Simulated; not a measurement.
The structure comes from a relaxation in the same program, started in the CdI2 type, and has space group P-3m1. Whether it is a known phase or the ground state wasn't checked.

CaI2: DFT, PBE, all-electron PAW with datasets made for the crystal, scalar-relativistic.

Command: `dft run input.yaml --threads 1 --pin off --max-ram 4096MiB --backend cpu --events-out ev --progress --plain --runs-dir out` The run took 29 s on 1 thread of Intel(R) Xeon(R) 6975P-C (Granite Rapids) (shared host), peak memory 0.93 GiB.

```yaml
crystal:
  lattice:
    - [4.543958311, 0.0, 0.0]
    - [-2.2719791555, 3.935183331, 0.0]
    - [0.0, 0.0, 7.868832162]
  atoms:
    - { symbol: Ca, position: [0.0, 0.0, 0.0] }
    - { symbol: I, position: [0.3333333333, 0.6666666667, 0.2240156465] }
    - { symbol: I, position: [0.6666666667, 0.3333333333, 0.7759843535] }
kpoints:
  mp_grid: { grid: [11, 11, 6] }
  band_path:
    path:
      - [0.0, 0.0, 0.0]
      - [0.5, 0.0, 0.0]
      - [0.3333333333, 0.3333333333, 0.0]
      - [0.0, 0.0, 0.0]
      - [0.0, 0.0, 0.5]
      - [0.5, 0.0, 0.5]
      - [0.3333333333, 0.3333333333, 0.5]
      - [0.0, 0.0, 0.5]
      - [0.5, 0.0, 0.5]
    npoints: 8
scf:
  occupations: { method: fermi_dirac, width: 0.03 }
hamiltonian:
  xc: pbe
  pseudopotentials: { kind: all_electron, datasets: crystal }
output:
  forces: true
  stress: true
  eigenvalues: true
  efg: { contact_densities: true }
```

Output:

```
hamiltonian.pseudopotentials.datasets: crystal makes datasets for this crystal and solves the spheres of its atoms anew in each pass: cutoff 260.0 eV, the density's 1040.0 eV; for an error of 0.50 meV an atom under PBE, 1.5 meV for the cell; an energy difference from a run of another recipe may be off by several times the error for the cell, under r2SCAN by more, where some 0.1 meV an atom stays at smaller errors; Ca in spheres of 1.376 Å, 10 of its electrons in bands; I in spheres of 1.376 Å, 17 of its electrons in bands
I: output.efg is read without spin–orbit coupling, which moves field gradients at and beside such atoms by some per cent and up to a factor of two; PAW files take it under magnetization.noncollinear and magnetization.spin_orbit
Engine: dft
Pseudopotentials: kind: all_electron
Pseudopotential: Ca, paw, valence charge 10, recommended cutoff 260 eV (normal), Koelling and Harmon's equation, gaussian nucleus
Pseudopotential: I, paw, valence charge 17, recommended cutoff 260 eV (normal), Koelling and Harmon's equation, gaussian nucleus
Functional definition: PBE
  parameter kappa = 0.804
  parameter beta = 0.06672455060314922
  exchange = pbe_x(kappa = kappa, mu = beta*pi^2/3)
  correlation = pbe_c(beta = beta)
Crystal: 3 atoms, lattice volume = 140.705 Å³
Basis set: ecut = 260 eV, 1299 PW (Γ), exchange–correlation on 48×48×90 points (8 copies of the dense FFT grid, shifted against one another)
Bands: 27, of which v1, the nominal top of the filled ones, is band 22 counted from 1 (21 counted from 0)
Symmetry: 12 space group operations
Space group: P-3m1 (ITA 164), of the structure as read, at distance tolerance 5.2e-5 Å
k-points: 84 of 726
Non-local potential: Ca, projectors of the file, l = 0: 2, l = 1: 2, l = 2: 2
Non-local potential: I, projectors of the file, l = 0: 1, l = 1: 1, l = 2: 2
PAW form: soft (Blöchl's): semilocal exchange-correlation on the pseudo side does not see the compensation charge
PAW one-centre angular grid: Ca, 110 points (default); XC on its mesh's 1969 points in the sphere
PAW one-centre angular grid: I, 590 points (default); XC on its mesh's 1859 points in the sphere
Initial density: superposition of atomic densities (neutral atoms: chi_scale 0, normalization atom)
Initial wavefunctions: pseudopotential atomic-orbital guess
Functional: x = pbe(κ = 0.804, μ = 0.2195149727645171), c = pbe(β = 0.06672455060314922)
iter 1 solved again at ethr=1.07e-3 eV; its pass at ethr=1.00e-1 eV (dr2=4.69e-1 eV) is discarded
SCF iter   1: F=—  HF=-405803.215885 eV  |F-HF|=—  |Δ(HF+E_count)|=         —  Δρ=1.28e-2  dr2=4.16e-1  ethr=1.07e-3  ⟨swp⟩=7.0  Hψ=13215  notcnv=0
preconditioner: auto → Resta (q_TF=auto, 2.248 Å⁻¹)  ε∞=3.1  [insulator: Δε(μ)=3.923 eV  Ē_g=8.681 eV  σ=0.030 eV  W_gap=1.00  n_scr=22 (ndim 8)  ℏωp=12.5 eV  f_vac=0.196  D(μ)=0.00/eV (n_scr^D=0)  ε∞_Penn≈3.1]
SCF iter   2: F=—  HF=-405803.167884 eV  |F-HF|=—  |Δ(HF+E_count)|=   4.80e-2  Δρ=7.37e-3  dr2=1.08e-1  ethr=9.45e-4  ⟨swp⟩=3.8  Hψ=5269  notcnv=0  defer=28
iter 3 solved again at ethr=1.78e-5 eV; its pass at ethr=2.46e-4 eV (dr2=7.85e-3 eV) is discarded
SCF iter   3: F=—  HF=-405803.182991 eV  |F-HF|=—  |Δ(HF+E_count)|=   1.51e-2  Δρ=2.02e-3  dr2=7.73e-3  ethr=1.78e-5  ⟨swp⟩=3.1  Hψ=10901  notcnv=0  defer=44
SCF iter   4: F=—  HF=-405803.187498 eV  |F-HF|=—  |Δ(HF+E_count)|=   4.51e-3  Δρ=8.57e-4  dr2=1.35e-3  ethr=1.76e-5  ⟨swp⟩=3.6  Hψ=5240  notcnv=0  defer=33
SCF iter   5: F=—  HF=-405803.189403 eV  |F-HF|=—  |Δ(HF+E_count)|=   1.90e-3  Δρ=2.44e-4  dr2=1.16e-4  ethr=3.06e-6  ⟨swp⟩=3.4  Hψ=6077  notcnv=0  defer=22
SCF iter   6: F=—  HF=-405803.189456 eV  |F-HF|=—  |Δ(HF+E_count)|=   5.36e-5  Δρ=6.81e-5  dr2=8.42e-6  ethr=2.64e-7  ⟨swp⟩=3.2  Hψ=4883  notcnv=0  defer=14
SCF iter   7: F=—  HF=-405803.189488 eV  |F-HF|=—  |Δ(HF+E_count)|=   3.22e-5  Δρ=1.81e-5  dr2=6.51e-7  ethr=1.91e-8  ⟨swp⟩=3.8  Hψ=4943  notcnv=0  defer=8
SCF iter   8: F=—  HF=-405803.189491 eV  |F-HF|=—  |Δ(HF+E_count)|=   2.20e-6  Δρ=6.27e-6  dr2=9.47e-8  ethr=1.48e-9  ⟨swp⟩=3.1  Hψ=4831  notcnv=0  defer=7
SCF iter   9: F=-405803.189491 eV  HF=-405803.189491 eV  |F-HF|=1.47e-8  |Δ(HF+E_count)|=   3.24e-7  Δρ=2.93e-6  dr2=1.16e-8  ethr=2.15e-10  ⟨swp⟩=4.1  Hψ=4944  notcnv=0  defer=3
SCF 1 converged in 9 iterations: F = -405803.189491 eV  dr2 = 1.16e-8
  Residual-converged pass: ⟨swp⟩=3.2  Hψ=5633  notcnv=0  max |occ|·‖R‖ = 6.4e-6 eV (tolerance 6.5e-6 eV)  dr2=1.14e-8  dr2_onsite=2.88e-8  max |Δocc| = 0.0e0
  greatest PAW one-centre occupation: 0.998 electrons in one spin orbital (limit 2), on the I atom at site 2 (counted from 0), in its partial waves of l = 2
NSCF: frozen V_eff on 65 k-points
SCF converged after 9 iterations
Free energy (F): -405803.189491 eV
Harris-Foulkes:  -405803.189491 eV  (|F-HF|=1.47e-8)
Internal energy: -405803.189491 eV  (E = F + TS)
E sigma→0 (E₀):  -405803.189491 eV
Past the cutoff: the bands carry plane waves up to 1.75 times it, of which those up to 1.5 times it add -0.000144 eV an atom, each by itself; the spheres take 0.000214 eV an atom off the energy for waves past 1.75 times it
By the cutoff:   a pressure is off by up to 0.005 GPa (1.2 times the spheres' own share and the shells' term, over an atom's volume, and 0.004 GPa: a bound that held against runs at twice the plane waves)
Past the cutoffs: a stress includes 0.0003 GPa for waves and charges beyond them, in addition to the slope of what the spheres take
In the spheres:  the bands' charges fall short by 3.9e-7 e at most (sound up to 1e-3)
Fermi energy:    5.395876 eV
--- Per-component energies (eV) ---
  The terms above E_closure are by the made datasets' own strengths, without shells solved beside the bands.
--- Forces (eV/Å), atoms counted from 1 ---
  atom   1  Ca     0.00000000    -0.00000000     0.00000000
  atom   2  I      0.00000000     0.00000000     0.00086038
  atom   3  I     -0.00000000    -0.00000000    -0.00086038
  max |Σ_I F_I| component: 1.45e-19 eV/Å
--- Stress (GPa, compression-positive) ---
       -0.000413       0.000000       0.000000
        0.000000      -0.000413      -0.000000
        0.000000      -0.000000       0.002796
  P = ⅓ Tr σ = 0.0007 GPa (0.007 kbar)
--- PAW observables at the nuclei: V_zz in 10²¹ V/m², potentials from the cell's mean, atoms counted from 1 ---
  atom   1  Ca V_zz =    +0.330954   η = 0.0000   by run symmetry: allowed
            electrostatic potential = -2209.986261 V   contact ρ = 41297.888433 e/Å³
  atom   2  I  V_zz =    -2.635734   η = 0.0000   by run symmetry: allowed
            electrostatic potential = -8884.541145 V   contact ρ = 1603730.055875 e/Å³
  atom   3  I  V_zz =    -2.635734   η = 0.0000   by run symmetry: allowed
            electrostatic potential = -8884.541145 V   contact ρ = 1603730.055875 e/Å³
--- Band table (eV; the first three rows and the last of 84) ---
  k-point 0: bands = ["-39.6835", "-39.6835", "-39.6834", "-39.6834", "-39.6771", "-39.6771", "-39.6769", "-39.6769", "-39.6734", "-39.6733", "-36.2587", "-17.2716", "-17.2423", "-17.2423", "-7.6284", "-7.2869", "1.4264", "2.7943", "2.7943", "3.4047", "3.4443", "3.4443", "7.8193", "8.0895"]
  k-point 1: bands = ["-39.6835", "-39.6835", "-39.6834", "-39.6834", "-39.6771", "-39.6771", "-39.6769", "-39.6769", "-39.6734", "-39.6733", "-36.2587", "-17.2716", "-17.2423", "-17.2423", "-7.6214", "-7.2953", "1.4867", "2.7988", "2.7988", "3.2816", "3.4378", "3.4378", "7.9050", "8.0865"]
  k-point 2: bands = ["-39.6835", "-39.6835", "-39.6834", "-39.6834", "-39.6771", "-39.6771", "-39.6769", "-39.6769", "-39.6733", "-39.6733", "-36.2587", "-17.2716", "-17.2423", "-17.2423", "-7.6062", "-7.3131", "1.6313", "2.8081", "2.8081", "3.0216", "3.4245", "3.4245", "7.9827", "8.0806"]
  k-point 83: bands = ["-39.6835", "-39.6834", "-39.6833", "-39.6833", "-39.6772", "-39.6770", "-39.6770", "-39.6769", "-39.6732", "-39.6732", "-36.2569", "-17.2683", "-17.2613", "-17.2607", "-7.2495", "-7.2493", "1.6425", "1.8326", "1.9938", "2.4330", "2.8598", "2.8865", "8.2040", "8.5767"]
```
